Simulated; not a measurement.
# Two states of VF2

```yaml
crystal:
  lattice:
    - [5.00502, 0.00000, 0.00000]
    - [0.00000, 5.00502, 0.00000]
    - [0.00000, 0.00000, 3.29006]
  atoms:
    - { symbol: V, position: [0.00000, 0.00000, 0.00000] }
    - { symbol: V, position: [0.50000, 0.50000, 0.50000] }
    - { symbol: F, position: [0.30400, 0.30400, 0.00000] }
    - { symbol: F, position: [0.69600, 0.69600, 0.00000] }
    - { symbol: F, position: [0.80400, 0.19600, 0.50000] }
    - { symbol: F, position: [0.19600, 0.80400, 0.50000] }
```

The numbers come from plane-wave PAW DFT: PBE, 420 eV, 4×4×6 (shifted by 0.5, 0.5, 0 steps) k points, fermi-dirac occupations (width 0.1 eV). Nothing was relaxed.

State A: V1 up, V2 up (collinear spin). State B: V1 up, V2 down (collinear spin).

Which state is lower, and how do they differ?

State A is lower by 1.2 meV an atom at zero smearing.

```tsv
state	free energy (meV/atom)	largest moment in a small sphere (μB)	net moment (μB/cell)	gap on mesh (eV)	pressure (GPa)	largest force (eV/Å)
A	0.0	2.32	6.00	0.82	-6.0	0.13
B	1.4	2.29	0.00	1.30	-6.1	0.16
```

Origin: a known structure type with other elements, at an estimated volume, so it need not be a known compound. Caveats: an odd or shifted mesh can miss the band edges, so this level's true gap may be smaller.

Two timed runs behind this (inputs of 6 atoms) needed 54 s of wall time each, on one thread (processor not recorded). The program was a development build.
